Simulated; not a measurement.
# FeAs: the change of pressure and energy less free atoms with volume scale

All results are calculated. Periodic Kohn-Sham DFT of a crystal at fixed atoms, scaled to volume_scale times the given cell; pressure positive in compression, energy less spherical unpolarised free atoms, largest_vzz the field gradient of largest size among the nuclei.

The cell before it is scaled or strained (space group Fm-3m, No. 225):
```
FeAs
1.0
      0.0000     2.4914     2.4914
      2.4914     0.0000     2.4914
      2.4914     2.4914     0.0000
Fe As
1 1
Direct
  0.00000 0.00000 0.00000
  0.50000 0.50000 0.50000
```

Settings of every row: method all-electron LAPW; functional PBE; relativity scalar; k mesh 15x15x15; filling fermi-dirac; smearing width 0.05 eV; basis error target 1 meV/atom; nucleus gaussian.

Atom:
```
element  start moment (bohr magneton)
     Fe                             3
     As                             0
```

Limits: the cell comes from a prototype or a list of computed structures and needn't be the stable phase; with one magnetic atom in the cell only parallel moments are possible.

```
row  volume scale  V (Å³/atom)  pressure (GPa)  energy less free atoms (eV/atom)  cell moment (bohr magneton)
  1        0.9405       14.544           6.258                           -6.6429                        2.144
  2          0.97           15           2.853                           -6.6557                        2.277
  3             1       15.464               ?                                 ?                            ?
  4          1.03       15.928           -2.39                           -6.6562                        2.538
  5          1.06       16.392          -4.429                           -6.6463                        2.658
```

Question: what pressure and energy less free atoms should row 3 give?

Worked fit of pressure. Take u = (V_r/V)^(2/3) − 1 with V_r = 15.464 Å³ an atom, which is twice the finite (Eulerian) strain; such expansions in the strain, on which the Birch-Murnaghan equation of state is built, carry the rest volume and the bulk modulus. The shown rows have u = 0.04174, 0.02052, -0.01952, -0.03811. Least squares give pressure = −0.0074 + 131.929 × u + 428.02 × u² GPa; a straight line predicts inner rows, each left out in turn, worse (root mean square 0.4 against 0.071 GPa). The rows lie off it by 0.013, -0.027, 0.030, -0.015 (root mean square 0.022 GPa). The pressure vanishes at u = 0.0001, or V = 15.46 Å³ an atom, and there the bulk modulus at fixed shape and fractions is B = −V dP/dV = (2/3)(1 + u) dP/du = 88 GPa. The withheld row has u = 0, so the fit gives −0.0074 + 131.929 × (0) + 428.02 × (0)² = -0.007 GPa.

The calculation gave 0.018 GPa. The fit lies 0.025 GPa (140 % of the value, 0.23 % of the column's range) below it; its largest miss of a shown row is 0.030 GPa.

Worked fit of energy less free atoms. Take u = (V_r/V)^(2/3) − 1 with V_r = 15.464 Å³ an atom, which is twice the finite (Eulerian) strain; such expansions in the strain, on which the Birch-Murnaghan equation of state is built, carry the rest volume and the bulk modulus. The shown rows have u = 0.04174, 0.02052, -0.01952, -0.03811. Least squares give energy less free atoms = −6.65976 + 0.0071 × u + 9.486 × u² eV/atom; a straight line predicts inner rows, each left out in turn, worse (root mean square 0.0087 against 0.00021 eV/atom). The rows lie off it by 0.0000, -0.0001, 0.0001, 0.0000. Its lowest point lies at u = -0.0004, or V = 15.47 Å³ an atom, and the curvature there gives the bulk modulus at fixed shape and fractions, B = (4/9)(1 + u)² E″(u)/V = 87.2 GPa. The withheld row has u = 0, so the fit gives −6.65976 + 0.0071 × (0) + 9.486 × (0)² = -6.6598 eV/atom.

The calculation gave -6.6598 eV/atom. The fit meets it to the printed digit.

The other values of row 3: cell moment 2.412 bohr magneton.

Time and hardware: 5 timed runs behind this (inputs of 2 atoms) needed 87 to 97 s of wall time each (median 88 s), on one thread (processor not recorded). The program was a development build.
